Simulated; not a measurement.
Computed with DFT PBE, scalar-relativistic, plane waves, PAW. All cells share a 420 eV cutoff and Γ-centred k meshes spaced about 0.3 Å⁻¹ or finer (0.25 for metals, 2π included). No spin polarisation in the final relaxations.

All energies are static (0 K, no zero-point motion). All come from trial cells, and lower structures may exist.

**Question.** These unrelaxed guesses for BeZn₄O₃ are each relaxed within their symmetry. Order them by the energy at which they end, lowest first.
A.

```cif
data_structure
_symmetry_space_group_name_H-M 'R3m:H'
_symmetry_Int_Tables_number 160
_cell_length_a 5.1365
_cell_length_b 5.1365
_cell_length_c 12.9471
_cell_angle_alpha 90.000
_cell_angle_beta 90.000
_cell_angle_gamma 120.000
_cell_volume 295.83
loop_
_atom_site_label
_atom_site_type_symbol
_atom_site_symmetry_multiplicity
_atom_site_Wyckoff_symbol
_atom_site_fract_x
_atom_site_fract_y
_atom_site_fract_z
_atom_site_occupancy
Be1 Be 3 a 0.33333 0.66667 0.11751 1
Zn1 Zn 9 b 0.85763 0.14237 0.25354 1
Zn2 Zn 3 a 0.66667 0.33333 0.18374 1
O1 O 9 b 0.53327 0.46673 0.09102 1
```

B.

```cif
data_structure
_symmetry_space_group_name_H-M 'P3m1'
_symmetry_Int_Tables_number 156
_cell_length_a 3.0000
_cell_length_b 3.0000
_cell_length_c 11.6000
_cell_angle_alpha 90.000
_cell_angle_beta 90.000
_cell_angle_gamma 120.000
_cell_volume 90.41
loop_
_atom_site_label
_atom_site_type_symbol
_atom_site_symmetry_multiplicity
_atom_site_Wyckoff_symbol
_atom_site_fract_x
_atom_site_fract_y
_atom_site_fract_z
_atom_site_occupancy
Be1 Be 1 b 0.33333 0.66667 0.21500 1
Zn1 Zn 1 b 0.33333 0.66667 0.63800 1
Zn2 Zn 1 a 0.00000 0.00000 0.41000 1
Zn3 Zn 1 a 0.00000 0.00000 0.00000 1
Zn4 Zn 1 c 0.66667 0.33333 0.82000 1
O1 O 1 a 0.00000 0.00000 0.57800 1
O2 O 1 b 0.33333 0.66667 0.35300 1
O3 O 1 a 0.00000 0.00000 0.16800 1
```

C.

```cif
data_structure
_symmetry_space_group_name_H-M 'P-4m2'
_symmetry_Int_Tables_number 115
_cell_length_a 3.0000
_cell_length_b 3.0000
_cell_length_c 10.0000
_cell_angle_alpha 90.000
_cell_angle_beta 90.000
_cell_angle_gamma 90.000
_cell_volume 90.00
loop_
_atom_site_label
_atom_site_type_symbol
_atom_site_symmetry_multiplicity
_atom_site_Wyckoff_symbol
_atom_site_fract_x
_atom_site_fract_y
_atom_site_fract_z
_atom_site_occupancy
Be1 Be 1 a 0.00000 0.00000 0.00000 1
Zn1 Zn 2 f 0.50000 0.50000 0.18000 1
Zn2 Zn 2 g 0.00000 0.50000 0.38500 1
O1 O 2 g 0.50000 0.00000 0.93500 1
O2 O 1 d 0.00000 0.00000 0.50000 1
```

**Answer.** B (ends in P3m1, 0 meV/atom), C (ends in P-4m2, 24 meV/atom), A (ends in R3m, 262 meV/atom).

Cells relaxed within their symmetry can be saddle points. Some candidate types were left out of the draw beforehand, so a known form may be missing.

Run times: 6 of the runs behind this (PBE cell relaxation; inputs of 8 atoms) needed 54 s to 9.5 min of wall time each (median 1.8 min), on one thread of AMD EPYC 7R43 (Zen 3). Launch command: `dft run input.yaml --threads 1 --pin off --max-ram 2560MiB --backend cpu --events-out ev --progress --plain --runs-dir out`. The hosts were shared with other jobs. The program was a development build.
